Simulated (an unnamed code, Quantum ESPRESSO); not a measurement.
# H-CC-F chair, 1 layer in a field-effect set-up, part 2 of 8

Wanted: induced charge and band edges of H-CC-F chair, 1 layer beside a charged plate.

Quantum ESPRESSO 7.5; plane-wave DFT, PBE, GBRV ultrasoft pseudopotentials; geometry by the unnamed code with PAW datasets.

So far: Set-up; Relaxation with the unnamed code.

## 3. Self-consistent run: neutral sheet, no gate

The neutral sheet is the reference for densities and bands.

Level of this step: plane-wave DFT, PBE, GBRV ultrasoft pseudopotentials (Quantum ESPRESSO 7.5).

Input file g0.in:

```
&control
  prefix = 'g0'
  outdir = './out'
  pseudo_dir = './pseudo'
  calculation = 'scf'
  tprnfor = .true.
  tefield = .true.
  dipfield = .true.
/
&system
  ibrav = 0
  nat = 4
  ntyp = 3
  ecutwfc = 40
  ecutrho = 200
  occupations = 'smearing'
  smearing = 'fd'
  degauss = 0.004
  edir = 3
  emaxpos = 0.220869
  eopreg = 0.01
  eamp = 0.0
  nbnd = 14
/
&electrons
  conv_thr = 1e-07
  mixing_beta = 0.4
  electron_maxstep = 120
  mixing_mode = 'local-TF'
/
ATOMIC_SPECIES
  F   18.9984  f_pbe_v1.4.uspp.F.UPF
  C   12.0110  c_pbe_v1.2.uspp.F.UPF
  H   1.0080  h_pbe_v1.4.uspp.F.UPF
CELL_PARAMETERS angstrom
  2.57322801752026 0.00000000000000 0.00000000000000
  -1.28661400876013 2.22848083290242 -0.00000000000000
  0.00000000000000 -0.00000000000000 24.90666666670000
ATOMIC_POSITIONS crystal
  F   0.666666666667 0.333333333333 0.440588767710
  C   0.666666666667 0.333333333333 0.495759746246
  C   0.333333333333 0.666666666667 0.514860390657
  H   0.333333333333 0.666666666667 0.559230067587
K_POINTS automatic
  18 18 1 0 0 0
```

Command:

```bash
$ OMP_NUM_THREADS=1 mpirun -n 4 pw.x -nk 4 -in g0.in > g0.out
```

What it wrote:

```text
Program PWSCF v.7.5 starts
[citation notice left out]

     Parallel version (MPI & OpenMP), running on       4 processor cores
     Number of MPI processes:                 4
     Threads/MPI process:                     1

     MPI processes distributed on     1 nodes
[...]
Current dimensions of program PWSCF are:
     Max number of different atomic species (ntypx) = 10
     Max number of k-points (npk) =  40000
     Max angular momentum in pseudopotentials (lmaxx) =  4
     Presently no symmetry can be used with electric field

     K-points division:     npool     =       4
     Subspace diagonalization in iterative solution of the eigenvalue problem:
     a serial algorithm will be used

     G-vector sticks info
     --------------------
     sticks:   dense  smooth     PW     G-vecs:    dense   smooth      PW
     Sum         313     253     91                45739    32901    7129

     Using Slab Decomposition

     bravais-lattice index     =            0
     lattice parameter (alat)  =       4.8627  a.u.
     unit-cell volume          =     963.8277 (a.u.)^3
     number of atoms/cell      =            4
     number of atomic types    =            3
     number of electrons       =        16.00
     number of Kohn-Sham states=           14
     kinetic-energy cutoff     =      40.0000  Ry
     charge density cutoff     =     200.0000  Ry
     scf convergence threshold =      1.0E-07
     mixing beta               =       0.4000
     number of iterations used =            8  local-TF  mixing
     Exchange-correlation=  SLA  PW   PBX  PBC
                           (   1   4   3   4   0   0   0)

     celldm(1)=   4.862696  celldm(2)=   0.000000  celldm(3)=   0.000000
     celldm(4)=   0.000000  celldm(5)=   0.000000  celldm(6)=   0.000000

     crystal axes: (cart. coord. in units of alat)
               a(1) = (   1.000000   0.000000   0.000000 )
               a(2) = (  -0.500000   0.866025  -0.000000 )
               a(3) = (   0.000000  -0.000000   9.679153 )

     reciprocal axes: (cart. coord. in units 2 pi/alat)
               b(1) = (  1.000000  0.577350  0.000000 )
               b(2) = ( -0.000000  1.154701  0.000000 )
               b(3) = ( -0.000000  0.000000  0.103315 )

     PseudoPot. # 1 for F  read from file:
     ./pseudo/f_pbe_v1.4.uspp.F.UPF
     Pseudo is Ultrasoft, Zval =  7.0
     Generated by new atomic code, or converted to UPF format
     Using radial grid of  799 points,  4 beta functions with:
                l(1) =   0
                l(2) =   0
                l(3) =   1
                l(4) =   1
     Q(r) pseudized with  8 coefficients,  rinner =    0.950   0.950   0.950

     PseudoPot. # 2 for C  read from file:
     ./pseudo/c_pbe_v1.2.uspp.F.UPF
     Pseudo is Ultrasoft + core correction, Zval =  4.0
     Generated by new atomic code, or converted to UPF format
     Using radial grid of  721 points,  4 beta functions with:
                l(1) =   0
                l(2) =   0
                l(3) =   1
                l(4) =   1
     Q(r) pseudized with  8 coefficients,  rinner =    1.100   1.100   1.100

     PseudoPot. # 3 for H  read from file:
     ./pseudo/h_pbe_v1.4.uspp.F.UPF
     Pseudo is Ultrasoft, Zval =  1.0
     Generated by new atomic code, or converted to UPF format
     Using radial grid of  615 points,  2 beta functions with:
                l(1) =   0
                l(2) =   0
     Q(r) pseudized with  8 coefficients,  rinner =    0.700

     atomic species   valence    mass     pseudopotential
     F                 7.00    18.99840     F ( 1.00)
     C                 4.00    12.01100     C ( 1.00)
     H                 1.00     1.00800     H ( 1.00)

     No symmetry found

   Cartesian axes

     site n.     atom                  positions (alat units)
         1        F      tau(   1) = (   0.5000000   0.2886751   4.2645259  )
         2        C      tau(   2) = (   0.5000000   0.2886751   4.7985342  )
         3        C      tau(   3) = (  -0.0000000   0.5773503   4.9834123  )
         4        H      tau(   4) = (  -0.0000000   0.5773503   5.4128732  )

     number of k points=   164  Fermi-Dirac smearing, width (Ry)=  0.0040

     Number of k-points >= 100: set verbosity='high' to print them.

     Dense  grid:    45739 G-vectors     FFT dimensions: (  24,  24, 216)

     Smooth grid:    32901 G-vectors     FFT dimensions: (  20,  20, 192)

     Initial potential from superposition of free atoms

     starting charge      15.9999, renormalised to      16.0000

     negative rho (up, down):  4.856E-04 0.000E+00

     Adding external electric field

     Computed dipole along edir(3) :
        Dipole                0.0001 Ry au,          0.0003 Debye
        Dipole field          0.0000 Ry au,

        Potential amp.       -0.0002 Ry
        Total length         46.5961 bohr

     Starting wfcs are   13 randomized atomic wfcs +    1 random wfcs

     Self-consistent Calculation

     iteration #  1     ecut=    40.00 Ry     beta= 0.40
     Davidson diagonalization with overlap
     ethr =  1.00E-02,  avg # of iterations =  7.8

     negative rho (up, down):  9.358E-06 0.000E+00

     Adding external electric field

     Computed dipole along edir(3) :
        Dipole               -0.0192 Ry au,         -0.0487 Debye
        Dipole field         -0.0002 Ry au,

        Potential amp.        0.0233 Ry
        Total length         46.5961 bohr

     total energy              =     -72.77956281 Ry
     estimated scf accuracy    <       0.30751067 Ry

     iteration #  2     ecut=    40.00 Ry     beta= 0.40
[...]
negative rho (up, down):  1.676E-06 0.000E+00

[...]
Dipole               -0.0529 Ry au,         -0.1346 Debye
[...]
total energy              =     -72.73815951 Ry
     estimated scf accuracy    <       0.14342582 Ry

     iteration #  3     ecut=    40.00 Ry     beta= 0.40
[...]
negative rho (up, down):  2.510E-06 0.000E+00

[...]
Dipole               -0.0622 Ry au,         -0.1581 Debye
[...]
Dipole               -0.0058 Ry au,         -0.0148 Debye
[...]
total energy              =     -72.73969485 Ry
     estimated scf accuracy    <       0.00880712 Ry

     iteration #  6     ecut=    40.00 Ry     beta= 0.40
[...]
negative rho (up, down):  7.056E-03 0.000E+00

[...]
Dipole                0.0732 Ry au,          0.1860 Debye
[...]
total energy              =     -72.73889321 Ry
     estimated scf accuracy    <       0.00461810 Ry

     iteration #  7     ecut=    40.00 Ry     beta= 0.40
[...]
negative rho (up, down):  5.330E-03 0.000E+00

[...]
Dipole                0.1085 Ry au,          0.2757 Debye
[...]
total energy              =     -72.73847745 Ry
     estimated scf accuracy    <       0.00242670 Ry

     iteration #  8     ecut=    40.00 Ry     beta= 0.40
[...]
negative rho (up, down):  4.253E-03 0.000E+00

[...]
Dipole                0.1542 Ry au,          0.3919 Debye
[...]
total energy              =     -72.73813639 Ry
     estimated scf accuracy    <       0.00146731 Ry

     iteration #  9     ecut=    40.00 Ry     beta= 0.40
[...]
negative rho (up, down):  4.556E-03 0.000E+00

[...]
Dipole                0.2087 Ry au,          0.5305 Debye
[...]
total energy              =     -72.73774618 Ry
     estimated scf accuracy    <       0.00094527 Ry

     iteration # 10     ecut=    40.00 Ry     beta= 0.40
[...]
negative rho (up, down):  4.500E-03 0.000E+00

[...]
Dipole                0.2221 Ry au,          0.5645 Debye
[...]
total energy              =     -72.73769700 Ry
     estimated scf accuracy    <       0.00042578 Ry

     iteration # 11     ecut=    40.00 Ry     beta= 0.40
[...]
negative rho (up, down):  3.460E-03 0.000E+00

[...]
Dipole                0.2453 Ry au,          0.6235 Debye
[...]
total energy              =     -72.73756656 Ry
     estimated scf accuracy    <       0.00029294 Ry

     iteration # 12     ecut=    40.00 Ry     beta= 0.40
[...]
negative rho (up, down):  2.621E-03 0.000E+00

[...]
Dipole                0.2580 Ry au,          0.6559 Debye
[...]
total energy              =     -72.73755781 Ry
     estimated scf accuracy    <       0.00013690 Ry

     iteration # 13     ecut=    40.00 Ry     beta= 0.40
[...]
negative rho (up, down):  2.620E-03 0.000E+00

[...]
Dipole                0.2789 Ry au,          0.7090 Debye
[...]
total energy              =     -72.73754192 Ry
     estimated scf accuracy    <       0.00007191 Ry

     iteration # 14     ecut=    40.00 Ry     beta= 0.40
[...]
negative rho (up, down):  1.968E-03 0.000E+00

[...]
Dipole                0.2845 Ry au,          0.7230 Debye
[...]
total energy              =     -72.73755536 Ry
     estimated scf accuracy    <       0.00001785 Ry

     iteration # 15     ecut=    40.00 Ry     beta= 0.40
[...]
negative rho (up, down):  5.922E-04 0.000E+00

[...]
Dipole                0.2926 Ry au,          0.7437 Debye
[...]
total energy              =     -72.73754463 Ry
     estimated scf accuracy    <       0.00001079 Ry

     iteration # 16     ecut=    40.00 Ry     beta= 0.40
[...]
negative rho (up, down):  3.454E-04 0.000E+00

[...]
Dipole                0.2937 Ry au,          0.7464 Debye
[...]
total energy              =     -72.73754789 Ry
     estimated scf accuracy    <       0.00000182 Ry

     iteration # 17     ecut=    40.00 Ry     beta= 0.40
[...]
negative rho (up, down):  2.981E-04 0.000E+00

[...]
Dipole                0.2935 Ry au,          0.7460 Debye
[...]
total energy              =     -72.73754897 Ry
     estimated scf accuracy    <       0.00000086 Ry

     iteration # 18     ecut=    40.00 Ry     beta= 0.40
[...]
negative rho (up, down):  2.680E-04 0.000E+00

[...]
Dipole                0.2933 Ry au,          0.7455 Debye
[...]
total energy              =     -72.73754897 Ry
     estimated scf accuracy    <       0.00000016 Ry

     iteration # 19     ecut=    40.00 Ry     beta= 0.40
[...]
negative rho (up, down):  2.627E-04 0.000E+00

[...]
Dipole                0.2930 Ry au,          0.7447 Debye
[...]
End of self-consistent calculation

     Number of k-points >= 100: set verbosity='high' to print the bands.

     the Fermi energy is    -1.6548 ev

!    total energy              =     -72.73754911 Ry
     estimated scf accuracy    <       0.00000006 Ry
     smearing contrib. (-TS)   =      -0.00000000 Ry
     internal energy E=F+TS    =     -72.73754911 Ry

     The total energy is F=E-TS. E is the sum of the following terms:
     one-electron contribution =    -925.75677742 Ry
     hartree contribution      =     466.60499414 Ry
     xc contribution           =     -17.31858083 Ry
     ewald contribution        =     403.73169595 Ry
     electric field correction =       0.00111906 Ry

     convergence has been achieved in  19 iterations

     negative rho (up, down):  2.627E-04 0.000E+00

     Forces acting on atoms (cartesian axes, Ry/au):

     atom    1 type  1   force =    -0.00000003    0.00000002   -0.01071999
     atom    2 type  2   force =     0.00000003    0.00000001    0.00970634
     atom    3 type  2   force =     0.00000001    0.00000000   -0.00403680
     atom    4 type  3   force =    -0.00000002   -0.00000004    0.00505045

     Total force =     0.015841     Total SCF correction =     0.000610

[...]
=------------------------------------------------------------------------------=
   JOB DONE.
=------------------------------------------------------------------------------=
[key lines of the parts left out:]
Dipole field          0.0038 Ry au,
```

Numbers from this step:

| Item | Value |
| --- | --- |
| free energy | -989.6448 eV |
| Fermi energy | -1.655 eV |
| dipole along the normal | 0.1550 e·Å |
| valence top, on the run's zero | -2.742 eV |
| conduction bottom, on the run's zero | -0.1214 eV |
| gap by band count | 2.620 eV |

The run needed 19 iterations to bring the estimated error under 1e-07 Ry.

## 4. Density by pp.x

plot_num = 0 writes the valence density.

Input file g0.rho.in:

```
&inputpp
  prefix = 'g0'
  outdir = './out'
  filplot = 'g0.rho.dat'
  plot_num = 0
/
```

Command:

```bash
$ OMP_NUM_THREADS=1 mpirun -n 4 pp.x -in g0.rho.in > g0.rho.out
```

What it wrote:

```text
[banner, memory and clock lines left out]
Program POST-PROC v.7.5 starts

          URL

     ./out/g0.save/

     IMPORTANT: XC functional enforced from input :
     Exchange-correlation= PBE
                           (   1   4   3   4   0   0   0)
     Any further DFT definition will be discarded
     Please, verify this is what you really want

     negative rho (up, down):  2.627E-04 0.000E+00

     Adding external electric field

     Computed dipole along edir(3) :
        Dipole                0.2930 Ry au,          0.7447 Debye
        Dipole field          0.0038 Ry au,

        Potential amp.       -0.3560 Ry
        Total length         46.5961 bohr

     Calling punch_plot, plot_num =   0
     Writing data to file  g0.rho.dat
     Message from routine chdens:
     namelist plot not found or invalid, exiting
```

Read from the output:

- electrons by integration: 16.00 e

Mean over planes. Valence density, planar mean against z:

```csv
z (Å),"valence density, planar mean (e/Å³)"
8,8.0e-6
9,5.4e-4
10,0.0480
11,1.57
12,0.532
13,0.740
14,0.219
15,0.0100
16,4.1e-4
17,1.8e-5
```

Valence density in the ca plane at fractional y = 0.333, with atoms of F and C within 0.2 Å of it. It is the smooth field of the valence electrons, not physical close to the nuclei.

Values in units of 1e0 e/Å³, 5 rows by 16 columns, each cell a mean:
```
0.0 0.0 0.0 0.0 0.0 2.5 1.7 1.2 0.2 0.0 0.0 0.0 0.0 0.0 0.0 0.0
0.0 0.0 0.0 0.0 0.1 6.4 3.7 1.2 0.2 0.0 0.0 0.0 0.0 0.0 0.0 0.0
0.0 0.0 0.0 0.0 0.0 2.0 1.4 1.1 0.2 0.0 0.0 0.0 0.0 0.0 0.0 0.0
0.0 0.0 0.0 0.0 0.0 0.2 0.2 0.7 0.3 0.0 0.0 0.0 0.0 0.0 0.0 0.0
0.0 0.0 0.0 0.0 0.0 0.2 0.2 0.7 0.3 0.0 0.0 0.0 0.0 0.0 0.0 0.0
```
Columns run along c (16.0 Å, from fractional 0.22 to 0.86 of the cell), rows up along a (2.6 Å). Atoms in or near the plane, at fractional coordinates: F at (0.44, 0.67), C at (0.50, 0.67).

## 5. Potential by pp.x

The neutral sheet's potential is written as the reference.

Input file g0.pot.in:

```
&inputpp
  prefix = 'g0'
  outdir = './out'
  filplot = 'g0.pot.dat'
  plot_num = 11
/
```

Command:

```bash
$ OMP_NUM_THREADS=1 mpirun -n 4 pp.x -in g0.pot.in > g0.pot.out
```

(Continued in part 3 of 8.)

[Logs are printed without paths, hosts, clocks, repeated set-up lines and the standing remarks that a program may print on its own settings, such as how far it seeks lower states.]

[Hosts, paths, dates, database ids (printed as entryN), source tags and the programs' standing remarks are cut or masked in the printed files.]

[Maps of the electrostatic potential energy from the unnamed code leave out the sawtooth potential of an applied field or a dipole correction, so their vacuum need not be flat; planar profiles and work functions include it.]
